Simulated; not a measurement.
Relaxing ScBi in the zincblende type

First guess:

```
CELL_PARAMETERS angstrom
0.00000 3.21951 3.21951
3.21951 0.00000 3.21951
3.21951 3.21951 0.00000
ATOMIC_POSITIONS crystal
Sc 0.00000 0.00000 0.00000
Bi 0.25000 0.25000 0.25000
```

Computed with DFT, PBE, PAW with the program's default frozen-core files, scalar-relativistic.

Cell and atoms relax within the symmetry of the start on a 9×9×9 k mesh with 0.05 eV Fermi–Dirac smearing.

The start is built from a prototype, known or not as a phase of this compound; the cutoff is 420 eV.

Spin–orbit coupling is left out, though it moves levels of the heavy atoms by tenths of an eV or more.

**Question.** What is the pressure of the first guess?

**Answer.** 6.49 GPa.

**Question.** What does it relax to?

**Answer.** a = 6.742 Å, b = 6.742 Å, c = 6.742 Å, α = 90.00°, β = 90.00°, γ = 90.00° (conventional cell), 38.30 Å³ per atom:
```
CELL_PARAMETERS angstrom
0.00000 3.37090 3.37090
3.37090 0.00000 3.37090
3.37090 3.37090 0.00000
ATOMIC_POSITIONS crystal
Sc 0.00000 0.00000 0.00000
Bi 0.25000 0.25000 0.25000
```

**Question.** How much energy does the relaxation release?

**Answer.** 88 meV/atom.

Run time: the run behind this (2 atoms in its input) took 18 s on one thread of Arm Neoverse V1, with a peak memory of 0.39 GiB. The command was `dft run input.yaml --threads 1 --pin off --max-ram 2048MiB --backend cpu --events-out ev --progress --plain --runs-dir out`. The host was shared, so the time is rough. The program was a development build.
